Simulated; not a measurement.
input.yaml

```yaml
crystal:
  lattice:
    - [3.4592288244, 0.0, 0.0]
    - [-1.7296144122, 2.9957800394, 0.0]
    - [0.0, 0.0, 5.6699130555]
  atoms:
    - { symbol: Bi, position: [0.3333333333, 0.6666666667, 0.25] }
    - { symbol: Bi, position: [0.6666666667, 0.3333333333, 0.75] }
hamiltonian:
  xc: lda
  pseudopotentials:
    kind: paw_fr
    paw:
      Bi: "pseudopotentials/Bi.paw"
basis:
  ecutwfc: 420
  fft_grid_basis: typed
kpoints:
  mp_grid: { grid: [11, 11, 6], shift: [0, 0, 0] }
magnetization:
  noncollinear: true
  spin_orbit: true
scf:
  occupations: { method: fermi_dirac, width: 0.1 }
```

Output

```
Warning: the record states the generating functional pbe (its physics header spells it `PBE`), which answers neither for hamiltonian.xc's functional nor for the lda family's — results may be inconsistent (PPs are generated against a specific XC)
Engine: dft, aarch64-unknown-linux-gnu
Pseudopotentials: kind: paw_fr
Pseudopotential: Bi, paw_fr, valence charge 15, recommended cutoff 420 eV (normal) 
Functional definition: SPW92
  exchange = slater_x
  correlation = pw_c
non-collinear run that drives no moment, with spin-orbit: no starting moment large enough to seed its density (crystal.atoms[].spin), no starting occupations that ask for one, no magnetisation constraint and no magnetic field, so the semilocal B_xc is pinned to zero
Crystal: 2 atoms, lattice volume = 58.758 Å³
Basis set: ecut = 420 eV, 1129 PW (Γ)
Bands: 38, of which v1, the nominal top of the filled ones, is band 30 counted from 1 (29 counted from 0)
Symmetry: 24 space group operations + 24 with time reversal
Magnetic group: BNS 194.264 (UNI 1494), of the structure as read, at distance tolerance 3.9e-5 Å
k-points: 64 of 726
Projection manifold: j_resolved (fully-relativistic pseudo-atomic orbitals)
Non-local potential: Bi, projectors of the file, l = 0: 2, l = 1: 4, l = 2: 4, l = 3: 4
PAW form: soft (Blöchl's): semilocal exchange-correlation on the pseudo side does not see the compensation charge
PAW frozen core: Bi, regenerated for the run's functional, and the local potential with it (the file was generated under x = pbe(κ = 0.804, μ = 0.2195149727645171), c = pbe(β = 0.06672455060314922))
PAW one-centre angular grid: Bi, 590 points (default); XC on 64 Gauss nodes
Initial density: superposition of atomic densities (chi_scale 0.1, normalization cell)
Initial wavefunctions: pseudopotential atomic-orbital guess
Functional: x = slater, c = lda
SCF iter   1: F=—  HF=-24251.369780 eV  |F-HF|=—  |Δ(HF+E_count)|=         —  Δρ=5.07e-3  dr2=1.51e-2  dr2_m=0.00e0 (ungated)  ethr=3.10e-3  |M|=0.00e0 ∫|m|=0.00e0 μB  |m|>n=0.0e0 m-floor=0.0e0 τ_xc=0.0e0  β_m=0.30  ⟨swp⟩=9.5  Hψ=6854  notcnv=0  defer=4
spin=Noncollinear: Kerker preconditioning applied to the charge; magnetization (m_x, m_y, m_z) channels mix plain (no charge-response kernel on spin).
SCF iter   2: F=—  HF=-24251.367061 eV  |F-HF|=—  |Δ(HF+E_count)|=   2.72e-3  Δρ=3.60e-3  dr2=8.15e-3  dr2_m=0.00e0 (ungated)  ethr=5.03e-5  |M|=0.00e0 ∫|m|=0.00e0 μB  |m|>n=0.0e0 m-floor=0.0e0 τ_xc=0.0e0  β_m=0.65  ⟨swp⟩=1.8  Hψ=1592  notcnv=0
SCF iter   3: F=—  HF=-24251.364576 eV  |F-HF|=—  |Δ(HF+E_count)|=   2.49e-3  Δρ=8.04e-4  dr2=2.94e-4  dr2_m=0.00e0 (ungated)  ethr=2.72e-5  |M|=0.00e0 ∫|m|=0.00e0 μB  |m|>n=0.0e0 m-floor=0.0e0 τ_xc=0.0e0  β_m=0.82  ⟨swp⟩=2.0  Hψ=2093  notcnv=0
SCF iter   4: F=—  HF=-24251.364573 eV  |F-HF|=—  |Δ(HF+E_count)|=   3.08e-6  Δρ=3.00e-4  dr2=5.67e-5  dr2_m=0.00e0 (ungated)  ethr=9.79e-7  |M|=0.00e0 ∫|m|=0.00e0 μB  |m|>n=0.0e0 m-floor=0.0e0 τ_xc=0.0e0  β_m=0.87  ⟨swp⟩=2.0  Hψ=2143  notcnv=0
SCF iter   5: F=—  HF=-24251.364532 eV  |F-HF|=—  |Δ(HF+E_count)|=   4.07e-5  Δρ=4.69e-5  dr2=1.86e-6  dr2_m=0.00e0 (ungated)  ethr=1.89e-7  |M|=0.00e0 ∫|m|=0.00e0 μB  |m|>n=0.0e0 m-floor=0.0e0 τ_xc=0.0e0  β_m=0.93  ⟨swp⟩=2.0  Hψ=2144  notcnv=0
SCF iter   6: F=—  HF=-24251.364532 eV  |F-HF|=—  |Δ(HF+E_count)|=   1.41e-7  Δρ=1.28e-5  dr2=1.68e-7  dr2_m=0.00e0 (ungated)  ethr=6.19e-9  |M|=0.00e0 ∫|m|=0.00e0 μB  |m|>n=0.0e0 m-floor=0.0e0 τ_xc=0.0e0  β_m=0.97  ⟨swp⟩=2.1  Hψ=2188  notcnv=0
SCF iter   7: F=-24251.364532 eV  HF=-24251.364532 eV  |F-HF|=6.30e-9  |Δ(HF+E_count)|=   4.24e-8  Δρ=3.20e-6  dr2=8.37e-9  dr2_m=0.00e0 (ungated)  ethr=3.33e-10  |M|=0.00e0 ∫|m|=0.00e0 μB  |m|>n=0.0e0 m-floor=0.0e0 τ_xc=0.0e0  ⟨swp⟩=2.0  Hψ=1886  notcnv=0
SCF 1 converged in 7 iterations: F = -24251.364532 eV  dr2 = 8.37e-9
SCF converged after 7 iterations
Magnetization: |M| = 0.0000 μB,  M = (+0.0000, +0.0000, +0.0000) μB
Absolute magnetization: 0.0000 μB (∫|m|)
  site 0: m = (+0.0000, +0.0000, +0.0000) μB, |m| = 0.0000 μB  (R = 1.43 Å)
  site 1: m = (+0.0000, +0.0000, +0.0000) μB, |m| = 0.0000 μB  (R = 1.43 Å)
Free energy (F): -24251.364532 eV
Harris-Foulkes:  -24251.364532 eV  (|F-HF|=6.30e-9)
Internal energy: -24251.325418 eV  (E = F + TS)
E sigma→0 (E₀):  -24251.344975 eV
Entropy (-TS):   -0.039114 eV (-19.557 meV/atom)
Fermi energy:    12.251053 eV
--- Per-component energies (eV) ---
  E_band       = -141.556608
  E_kinetic    = 611.420086
  E_local      = -2728.673515  (includes V_loc(G=0)·N_el)
  E_nonlocal   = 1129.750239
  E_hartree    = 859.434066
  E_xc         = -303.565122
  E_vxc        = -292.073857  (∫ρ·V_xc dr)
  E_paw        = -20787.168074  (= ΣΔE_a)
  E_vpaw       = -580.842056  (= ΣTr[D̂ρ^β])
  E_aug_tail   = -0.000927  (compensation charges beyond the density's cutoff)
  E_ewald      = -3032.574001
  E_core_change = 0.051830  (= ΣΔE_core)
  E_smearing   = -0.039114  (= −TS)
  E_closure    = -0.000000  (closes the sum)
  Σ components = -24251.364532   (vs F -24251.364532, Δ=0.00e0)
```

Timing: the run behind this (2 atoms in its input) took 8.2 s of wall time on 2 threads of Arm Neoverse V2. The host was shared, and the program was a development build.
